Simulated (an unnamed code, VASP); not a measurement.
## HgS3: VASP beside the unnamed code

```
CELL_PARAMETERS angstrom
0.00000 3.82407 3.82407
3.82407 0.00000 3.82407
3.82407 3.82407 0.00000
ATOMIC_POSITIONS crystal
Hg 0.00000 0.00000 0.00000
S 0.75000 0.75000 0.75000
S 0.50000 0.50000 0.50000
S 0.25000 0.25000 0.25000
```

Alike in both runs: task relaxation of cell and atoms; functional PBE; k mesh 4 × 4 × 4; occupations gaussian, width 0.1 eV; no spin polarisation.

|  | VASP | unnamed code |
| --- | --- | --- |
| version | VASP 6.6.1 | unnamed code |
| potentials or method | VASP PAW PBE potentials, release 64 (Hg, S) | scalar-relativistic, plane waves, PAW |
| plane-wave cutoff (eV) | 600 | 420 |
| valence electrons in the cell | 30 | 38 |

```csv
,VASP,unnamed code,unnamed code less VASP
"gap on the k mesh at the Fermi level, each at its own relaxed structure (eV)",none,none,-
relaxed volume (Å³/atom),18.63,18.52,-0.104
relaxed cell length with the largest relative difference (Å),4.723,4.714,-0.0088
energy change over the relaxation (meV/atom),-443,-449,-6.0
```

A gap of «none» marks a metal or a gap that the smearing closes. The two sets of potentials don't hold the same shells in valence.

Caveats: the volume moved by over 15 %. Spin-orbit coupling is left out, which matters for the levels of Hg.

Time and hardware:

- unnamed code: 8.6 s of wall time on 1 thread of an Arm Neoverse V1, started by `dft run input.yaml --threads 1 --pin off --max-ram 2048MiB --backend cpu --events-out ev --progress --plain --runs-dir out`.

Each run was timed once on a host shared with other jobs, which can slow it. The unnamed code's time covers its whole relaxation, of 6 steps. The unnamed code was a development build.
